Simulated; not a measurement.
**Relaxing thallium (dhcp)**

Computed with an electronic-structure code, DFT, PBE, plane waves (420 eV) with PAW, scalar-relativistic.

k-point mesh 11×11×3, Fermi-Dirac smearing 0.1 eV, no spin polarisation. Cell and atoms relax.

Starting structure:

```yaml
crystal:
  lattice:
    - [3.4099606388, 0.0, 0.0]
    - [-1.7049803194, 2.9531125391, 0.0]
    - [0.0, 0.0, 11.1369314463]
  atoms:
    - { symbol: Tl, position: [0.0, 0.0, 0.0] }
    - { symbol: Tl, position: [0.0, 0.0, 0.5] }
    - { symbol: Tl, position: [0.3333333333, 0.6666666667, 0.25] }
    - { symbol: Tl, position: [0.6666666667, 0.3333333333, 0.75] }
hamiltonian:
  xc: pbe
  pseudopotentials:
    kind: paw
    paw:
      Tl: "pseudopotentials/Tl.paw"
basis:
  ecutwfc: 420
  fft_grid_basis: typed
kpoints:
  mp_grid: { grid: [11, 11, 3], shift: [0, 0, 0] }
magnetization:
  spin_polarized: false
scf:
  occupations: { method: fermi_dirac, width: 0.1 }
relax:
  max_steps: 60
  f_tol: 0.01
  cell: {}
```

What cell does the relaxation end in?

P6_3/mmc with a = 3.549 Å, c = 11.451 Å (c/a = 3.227); 31.22 Å³ per atom against 28.04 at the start (11.4 %).

How much energy does the relaxation gain?

34.3 meV per atom.

Path of the relaxation (the plane waves are chosen anew near the end, which can shift the energy a little):

```csv
step,E − E(final) (meV/atom),V (Å³/atom),P (GPa),max force (eV/Å)
0,34.33,28.037,3.84,0.000
1,1.10,30.928,0.27,0.000
2,0.79,31.177,0.06,0.000
3,0.74,31.223,0.03,0.000
4,0.00,31.223,0.01,0.000
```

Timing: the PBE relaxation behind this (4 atoms in its input) took 35 s on one thread of Intel Xeon Platinum 8259CL (Skylake/Cascade Lake). Command: `dft run input.yaml --threads 1 --pin off --max-ram 3584MiB --backend cpu --events-out ev --progress --plain --runs-dir out`. The host was shared with other jobs. The program was a development build.
